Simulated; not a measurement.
A band-structure calculation of GeSe2 as a 1T monolayer with the program, at the level PBE. The geometry is the r2SCAN minimum.

```yaml
crystal:
  lattice:
    - [3.6054999567, 0.0, 0.0]
    - [-1.8027499783, 3.1224545559, 0.0]
    - [0.0, 0.0, 29.6069233864]
  atoms:
    - { symbol: Ge, position: [0.0, 0.0, 0.303982953] }
    - { symbol: Se, position: [0.3333333333, 0.6666666667, 0.3542344589] }
    - { symbol: Se, position: [0.6666666667, 0.3333333333, 0.2537314471] }
  periodic: [true, true, false]
kpoints:
  mp_grid: { grid: [12, 12, 1] }
  band_path:
    path:
      - [0, 0, 0]
      - [0.5, 0, 0]
      - [0.3333333333333, 0.3333333333333, 0]
      - [0, 0, 0]
    npoints: 10
hamiltonian:
  xc: pbe
scf:
  occupations: { method: fermi_dirac, width: 0.02 }
  n_extra_bands: 4
output:
  forces: true
  stress: true
  eigenvalues: true
  write_density: true
  write_potential: true
  elf: true
  volumetric_format: npy
```

In the abridged output below, numbers in square brackets stand for lines, or ends of lines, that were taken out.
```
scf.n_extra_bands = 4 over 23 filled bands (N_el = 46.0): the run solves 27 bands
Functional definition: PBE
Crystal: 3 atoms, lattice volume = 333.315 Å³
Basis set: ecut = 420 eV, 6411 PW (Γ)
Symmetry: 12 space group operations
Space group: P-3m1 (ITA 164)
[1]
preconditioner: auto → LDOS  [metal: Δε(μ)=0.034 eV  σ=0.020 eV  ℏωp=8.1 eV  β→1.0]
SCF 1 converged in 6 iterations: F = -15233.502250 eV  dr2 = 2.88e-8
SCF converged after 6 iterations
Free energy (F): -15233.502250 eV
Internal energy: -15233.500314 eV  (E = F + TS)
E sigma→0 (E₀):  -15233.501282 eV
Entropy (-TS):   -0.001936 eV (-0.645 meV/atom)
Fermi energy:    -5.637058 eV
--- Forces (eV/Å), atoms counted from 1 ---
  atom   1  Ge      0.00000      0.00000      0.00000
  atom   2  Se      0.00000      0.00000      0.36235
  atom   3  Se      0.00000      0.00000    -0.36235
--- 2D stress c σ (N/m, compression-positive) ---
[2]
```

Question: Fill in the blanks. They hold the stress, the count of irreducible k points.

Answer:
```
[1]
k-points: 19 of 144
[2]
        1.086878       0.000000       0.000000
        0.000000       1.086878       0.000000
        0.000000       0.000000       0.000000
  P = ½ c Tr σ = 1.0869 N/m
```

PBE gives an indirect gap of 0.01 eV, from Γ–M (0.30 of the way from Γ) to M; the least direct gap is 0.50 eV at M. (With 0.02 eV of smearing so small a gap leaves both edges partly filled, and it could close between the points sampled.) Edges are sought over the mesh and the listed points. The mean in-plane stress at these positions is +1.09 N/m, compression counted positive. The largest force is 0.36 eV/Å.

Command: `dft run input.yaml --threads 2 --pin off --max-ram 20275MiB --backend cpu --events-out ev --progress --plain --runs-dir out`. It took 6.1 s on 2 threads of AMD EPYC 7R13 Processor (Zen 3) (shared host), load about 3.0 per core; peak host memory 0.84 GiB.

No spin polarisation. The prototype was imposed, so other structures may be more stable.

Spin-orbit coupling is left out.
